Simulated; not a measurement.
## LaRuO3: reading a single point

```
CELL_PARAMETERS angstrom
0.00000 4.06467 4.06467
4.06467 0.00000 4.06467
4.06467 4.06467 0.00000
ATOMIC_POSITIONS crystal
Ru 0.00000 0.00000 0.00000
Ru 0.50000 0.50000 0.50000
O 0.75000 0.25000 0.25000
O 0.25000 0.75000 0.75000
O 0.25000 0.75000 0.25000
O 0.75000 0.25000 0.75000
O 0.25000 0.25000 0.75000
O 0.75000 0.75000 0.25000
La 0.25000 0.25000 0.25000
La 0.75000 0.75000 0.75000
```

The numbers come from plane-wave PAW DFT: LDA, collinear spin, 420 eV, 5×5×5 Γ-centred k points, fermi-dirac occupations (width 0.1 eV). Nothing was relaxed.

The state carries no moments; the state need not be the lowest.

Task: What is the formation energy?

Result: -2.19 eV an atom against the elements' usual phases (free molecules for gases, crystals otherwise, with no correction for O₂ or N₂), so it is bound against them; other compounds may still compete. Relaxing would lower it.

Task: Describe some of the short contacts.

Result: Ru–O at 2.03 Å: least valence density 0.69 e/Å³ and ELF 0.19 there. La–O at 2.87 Å: least valence density 0.16 e/Å³ and ELF 0.09 there. Both are smooth PAW fields, read partly inside the augmentation spheres.

Task: Is there a gap?

Result: It is a metal, with about 9.8 states/eV a cell as the mean within 0.25 eV of the Fermi level, mostly Ru d (66 %) and O p (23 %).

Task: Is the cell too large or too small?

Result: The pressure is -22.2 GPa (compression positive), so with the atoms held at these fractions the cell would first shrink.

Origin: a known structure type with other elements, at an estimated volume, so it need not be a known compound. Caveats: correlation that this level lacks may open a gap in such a compound; atoms or cell far from equilibrium; f levels without a U or exact exchange are poorly placed.

Run time: the run behind this (10 atoms in its input) took 2.1 min on 2 threads (processor not recorded). The program was a development build.
